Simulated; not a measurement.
Method: DFT PBE, scalar-relativistic, plane waves, PAW. Settings: cutoff 420 eV, Γ-centred meshes spaced at most about 0.3 Å⁻¹, and about 0.25 Å⁻¹ or finer for metals (2π included), Gaussian smearing. Collinear spin in cells that started with moments and kept them past the coarse steps, no spin elsewhere.

All energies are static (0 K, no zero-point motion).

Compare these two cells of EuSiF, each relaxed at this level.

1. (site moments Eu 6.8 (×2) μB)

Space group P6_3/mmc (No. 194). a = 4.183 Å, b = 4.183 Å, c = 8.218 Å, α = 90.00°, β = 90.00°, γ = 120.00°
```tsv
atom	site	symmetry	x	y	z
Eu	2a	-3m.	0.0000	0.0000	0.0000
Si	2c	-6m2	0.3333	0.6667	0.2500
F	2d	-6m2	0.3333	0.6667	0.7500
```

2. (site moments Eu 6.8 μB)

Space group P4/mmm (No. 123). a = 4.312 Å, b = 4.312 Å, c = 4.337 Å, α = 90.00°, β = 90.00°, γ = 90.00°
| atom | site | symmetry | x | y | z |
| --- | --- | --- | --- | --- | --- |
| Eu | 1a | 4/mmm | 0.0000 | 0.0000 | 0.0000 |
| Si | 1c | 4/mmm | 0.5000 | 0.5000 | 0.0000 |
| F | 1d | 4/mmm | 0.5000 | 0.5000 | 0.5000 |

Question: Which form is favoured at zero pressure, and by what margin per atom?

Answer: Cell 1 is lower, by 110 meV/atom. Cell 1 has space group P6_3/mmc (No. 194), 20.8 Å³/atom and no gap on its mesh; cell 2 has space group P4/mmm (No. 123), 26.9 Å³/atom and no gap. The shortest distance is 2.41 Å (Si–F) in cell 1 and 2.17 Å (Si–F) in cell 2. The denser one is the lower, and pressure would at first widen the difference. In cell 1, Eu has 6 F at 3.17 Å and 6 Si at 3.17 Å; Si is surrounded by 3 F at 2.41 Å and 6 Eu at 3.17 Å; around F lie 3 Si at 2.41 Å and 6 Eu at 3.17 Å. In cell 2, around Eu lie 4 Si at 3.05 Å; Si has 2 F at 2.17 Å and 4 Eu at 3.05 Å; F is surrounded by 2 Si at 2.17 Å. Both come from invented guesses. A third cell relaxed alike, in P6_3mc, lies 0.32 eV/atom below the lower of the two.

The 4f shell of Eu is treated without a Hubbard U, which places its levels poorly. Another magnetic order may lie lower. Cells relaxed within their symmetry can be saddle points.

Time and hardware: 3 of the runs behind this (PBE cell relaxation; inputs of 3 to 6 atoms) took 63 s to 4.9 min of wall time each, on one thread of Intel Xeon 6975P-C (Granite Rapids). Launch command: `dft run input.yaml --threads 1 --pin off --max-ram 2560MiB --backend cpu --events-out ev --progress --plain --runs-dir out`. The hosts were shared with other jobs. The program was a development build.
